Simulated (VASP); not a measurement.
**ZnSnN2: relaxation of cell and atoms with PBE**

Crystal: ZnSnN2.

```
Zn Sn N
1.0
     3.40877    0.00000    0.00000
     0.00000    5.89118    0.00000
     0.00000    0.00000    5.54112
Zn Sn N
2 2 4
Direct
  0.00000 0.16796 0.49862
  0.00000 0.83204 0.99862
  0.50000 0.32862 0.99992
  0.50000 0.67138 0.49992
  0.00000 0.16113 0.87322
  0.50000 0.33376 0.37842
  0.50000 0.66624 0.87842
  0.00000 0.83887 0.37322
```

The cell was built by a generator and needn't be a form met in nature.

```yaml
Program: VASP 6.6.1
Task: relaxation of cell and atoms
Functional: PBE
Potentials_or_basis: VASP PAW PBE potentials, release 64 (Zn, Sn_d, N)
Cutoff: 520 eV
k_mesh: 8 × 6 × 6
Occupations: gaussian, width 0.1 eV
Spin: no spin polarisation
Further_INCAR_settings: ALGO = Normal; EDIFF = 1e-07; IBRION = 2; POTIM = 0.3; EDIFFG = -0.005; NSW = 60; ISIF = 3
```

| Quantity | Value |
| --- | --- |
| Relaxed volume | 13.91 Å³/atom |
| Relaxed cell | a = 3.409 Å, b = 5.892 Å, c = 5.541 Å, α = 90.00°, β = 90.00°, γ = 90.00° |
| Space group after relaxing (to 0.05 Å) | Pmc2_1 (No. 26) |
| Energy gained by relaxing | 0.0 meV/atom |
| Ionic steps | 2 |
| Pressure after relaxing | 0.0 GPa |
| Band gap on the k mesh | none (metal or under the smearing width) |

Forces in eV/Å, atoms in the order of the input:
```
Zn   0.000 -0.002 -0.001
Zn   0.000  0.002 -0.001
Sn   0.000 -0.001  0.000
Sn   0.000  0.001  0.000
N    0.000 -0.002  0.000
N    0.000  0.001  0.001
N    0.000 -0.001  0.001
N    0.000  0.002  0.000
```

Final structure:
```
Zn Sn N
1.0
     3.40908    0.00000    0.00000
     0.00000    5.89158    0.00000
     0.00000    0.00000    5.54142
Zn Sn N
2 2 4
Direct
  0.00000 0.16794 0.49862
  0.00000 0.83206 0.99862
  0.50000 0.32861 0.99992
  0.50000 0.67139 0.49992
  0.00000 0.16110 0.87321
  0.50000 0.33376 0.37843
  0.50000 0.66624 0.87843
  0.00000 0.83890 0.37321
```

Levels at points of the mesh, in eV from the Fermi level:
```tsv
k point	band 33	band 34	band 35	band 36	band 37	band 38	band 39	band 40
(0.00, 0.00, 0.00)	-0.47	-0.18	-0.10	-0.06	-0.02	2.37	4.17	4.49
(0.50, 0.00, 0.00)	-2.25	-2.14	-1.61	-1.32	3.78	4.72	4.88	5.32
(0.00, 0.50, 0.00)	-0.88	-0.65	-0.53	-0.31	2.14	2.44	4.50	5.01
(0.50, 0.50, 0.00)	-2.23	-1.59	-1.34	-0.71	3.11	3.92	4.34	4.49
(0.00, 0.00, 0.50)	-0.52	-0.52	-0.42	-0.42	2.17	2.17	3.40	3.40
(0.50, 0.00, 0.50)	-2.13	-2.13	-1.12	-1.12	3.98	3.98	4.68	4.68
(0.00, 0.50, 0.50)	-1.65	-1.65	-0.74	-0.74	2.97	2.97	3.89	3.89
(0.50, 0.50, 0.50)	-1.63	-1.63	-1.22	-1.22	3.00	3.00	3.56	3.56
```

It took 54 s on 8 MPI ranks on AMD EPYC 9R45 (Zen 5), on a shared host, peak memory 0.46 GiB a rank.
